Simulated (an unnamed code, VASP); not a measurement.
**One calculation of Bi4Se3, two programs**

```
CELL_PARAMETERS angstrom
6.12061 0.00000 0.00000
0.00000 6.12061 0.00000
0.00000 0.00000 6.12061
ATOMIC_POSITIONS crystal
Bi 0.50000 0.00000 0.00000
Bi 0.00000 0.50000 0.00000
Bi 0.00000 0.00000 0.50000
Bi 0.00000 0.00000 0.00000
Se 0.00000 0.50000 0.50000
Se 0.50000 0.00000 0.50000
Se 0.50000 0.50000 0.00000
```

Alike in both runs: functional PBE; k mesh 4 × 4 × 4; occupations gaussian, width 0.1 eV; no spin polarisation.

The unnamed code relaxed the structure, and its values are those at the end. VASP's run is a single point on that final structure, the one shown.

|  | VASP | unnamed code |
| --- | --- | --- |
| version | VASP 6.6.1 | unnamed code |
| potentials or method | VASP PAW PBE potentials, release 64 (Bi_d, Se) | scalar-relativistic, plane waves, PAW |
| plane-wave cutoff (eV) | 520 | 420 |
| valence electrons in the cell | 78 | 108 |

```tsv
	VASP	unnamed code	unnamed code less VASP
gap on the k mesh at the Fermi level (eV)	none	none	-
pressure (GPa)	-0.1	-0.1	+0.03
```

A gap of «none» marks a metal or a gap that the smearing closes. The two sets of potentials don't hold the same shells in valence.

Caveats: spin-orbit coupling is left out, which moves the levels of the heavy elements.

Time and hardware:

|  | unnamed code | VASP |
| --- | --- | --- |
| wall time | 41 s | not given |
| run on | 1 thread | 1 core |
| processor | Arm Neoverse V2 | Intel Xeon Platinum 8259CL (Skylake/Cascade Lake) |
| launch command | `dft run input.yaml --threads 1 --pin off --max-ram 2560MiB --backend cpu --events-out ev --progress --plain --runs-dir out` | `mpirun -np 1 vasp_std > vasp.out` |

Each run was timed once on a shared host, so it is rough. The unnamed code's time covers its whole relaxation, of 4 steps. The unnamed code was a development build.
